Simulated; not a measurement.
## Kick test of a cell of ZrRuN2

It was reached by relaxing an invented guess, and it needn't be the stable form of this composition.

These are results of DFT PBE, scalar-relativistic, plane waves, PAW, not measurements. Settings: cutoff 420 eV, Γ-centred mesh 12×12×16 on the computed 4-atom cell, Gaussian smearing of 0.10 eV; no spin polarisation.

The cell below (4 atoms, space group P4/mmm (No. 123)) is relaxed within its symmetry.

```cif
data_structure
_symmetry_space_group_name_H-M 'P 1'
_symmetry_Int_Tables_number 1
_cell_length_a 3.9157
_cell_length_b 3.9157
_cell_length_c 2.9254
_cell_angle_alpha 90.000
_cell_angle_beta 90.000
_cell_angle_gamma 90.000
_cell_volume 44.85
loop_
_atom_site_label
_atom_site_type_symbol
_atom_site_fract_x
_atom_site_fract_y
_atom_site_fract_z
_atom_site_occupancy
Zr1 Zr 0.50000 0.50000 0.50000 1
Ru1 Ru 0.00000 0.00000 0.00000 1
N1 N 0.50000 0.00000 0.00000 1
N2 N 0.00000 0.50000 0.00000 1
```

For the test a repeat of it with 8 atoms (edges 3.92, 3.92, 5.85 Å) was strained at random (σ = 1.5 % a component), the atoms were moved at random (σ = 0.15 Å), and all was relaxed again on a coarse 6×6×4 mesh (in the run’s order of axes) with 0.20 eV smearing, with no symmetry imposed.

Question: What happens?

Answer: It returns, within 1 meV/atom of the unmoved cell on that mesh and with the same symmetry when read at 0.1 Å. No instability shows in this cell; modes of other wave vectors, which need another repeat, aren't tested.

Wall-clock times, where recorded: PBE single point (8 atoms), 4.2 s; PBE cell relaxation (2 runs, 4 to 8 atoms), 48 s to 2.3 min each. They ran on one thread of Intel Xeon 6975P-C (Granite Rapids). Launch command: `dft run input.yaml --threads 1 --pin off --max-ram 2560MiB --backend cpu --events-out ev --progress --plain --runs-dir out`. The times give a sense of scale, and aren't a controlled comparison. The hosts were shared with other jobs. The program was a development build.
